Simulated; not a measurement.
The calculation used DFT PBE, scalar-relativistic, plane waves, PAW. All cells share a 420 eV cutoff and Γ-centred k meshes spaced at most about 0.3 Å⁻¹ (about 0.25 or finer for metals, 2π included). No spin polarisation.

These are static total energies at zero pressure.

Two forms of Ba3InBP2 were relaxed alike.

1.

```
Ba In B P
1.0
     4.20262    2.42638    4.19264
    -4.20262    2.42638    4.19264
     0.00000   -4.85277    4.19264
Ba In B P
3 1 1 2
Cartesian
  -3.0061 0.0000 6.2890
  1.5030 -2.6033 6.2890
  1.5030 2.6033 6.2890
  0.0000 0.0000 0.0000
  0.0000 0.0000 6.2890
  0.0000 0.0000 8.0696
  0.0000 0.0000 4.5084
```

2.

```
Ba In B P
1.0
     8.46984    0.00000    0.00000
    -4.23492    7.33510    0.00000
     0.00000    0.00000    4.18296
Ba In B P
3 1 1 2
Direct
  0.50000 0.00000 0.00000
  0.00000 0.50000 0.00000
  0.50000 0.50000 0.00000
  0.00000 0.00000 0.00000
  0.00000 0.00000 0.50000
  0.33333 0.66667 0.50000
  0.66667 0.33333 0.50000
```

Question: Which would you expect to be lower, and how large is the difference?

Answer: Cell 1 is lower, by 276 meV/atom. Cell 1 has space group R32 (No. 155), 36.6 Å³/atom and no gap on its mesh; cell 2 has space group P6/mmm (No. 191), 37.1 Å³/atom and no gap. Counting B, Ba or In atoms around P (for each partner element, those within 1.25 times its shortest distance or 1.15 times the sum of covalent radii, where it is the nearest in units of that sum or under 1.3; a plus sign parts groups by distance over the sum of covalent radii), cell 1 has P 1+6 and cell 2 has P 6. In cell 1, Ba is surrounded by 1 B at 3.01 Å, 2 In at 3.42 Å and 4 P at 3.49–3.62 Å; In is surrounded by 6 Ba at 3.42 Å; B is surrounded by 2 P at 1.78 Å and 3 Ba at 3.01 Å; P has 1 B at 1.78 Å, 6 Ba at 3.49–3.62 Å and 1 P at 3.56 Å. In cell 2, Ba is surrounded by 4 P at 3.22 Å; In has 2 B at 2.09 Å; B is surrounded by 2 In at 2.09 Å; around P lie 6 Ba at 3.22 Å. Both come from invented guesses.

Cells relaxed within their symmetry can be saddle points.
